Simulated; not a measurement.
A run of the program:

File input.yaml:

```yaml
crystal:
  lattice:
    - [0.0, 2.43459653, 2.43459653]
    - [2.43459653, 0.0, 2.43459653]
    - [2.43459653, 2.43459653, 0.0]
  atoms:
    - { symbol: Pd, position: [0.0, 0.0, 0.0] }
    - { symbol: Au, position: [0.5, 0.5, 0.5] }
hamiltonian:
  xc: revpbe
  pseudopotentials: { kind: paw }
  dispersion: d4
kpoints:
  mp_grid: { grid: [9, 9, 9] }
scf:
  occupations: { method: fermi_dirac, width: 0.05 }
output:
  forces: true
  stress: true
  eigenvalues: true
  write_density: true
  write_potential: true
  elf: true
  volumetric_format: npy
relax:
  f_tol: 0.01
  max_steps: 40
  cell: { stress_tol: 0.05 }
```

Potentials or basis: built-in PAW.

Command:

```bash
$ dft run input.yaml --threads 2 --pin off --max-ram 5632MiB --backend cpu --events-out ev --progress --plain --runs-dir out
```

Hardware: 2 threads of Arm Neoverse V1, on a shared host.

Problem. How long does it take, and how much memory?

Solution. Run time: 8.9 s on 2 threads of Arm Neoverse V1, on a shared host, peak memory 0.33 GiB. Counts: scf iterations 49, plane waves 725, k points 35, bands 23, ion steps 8.
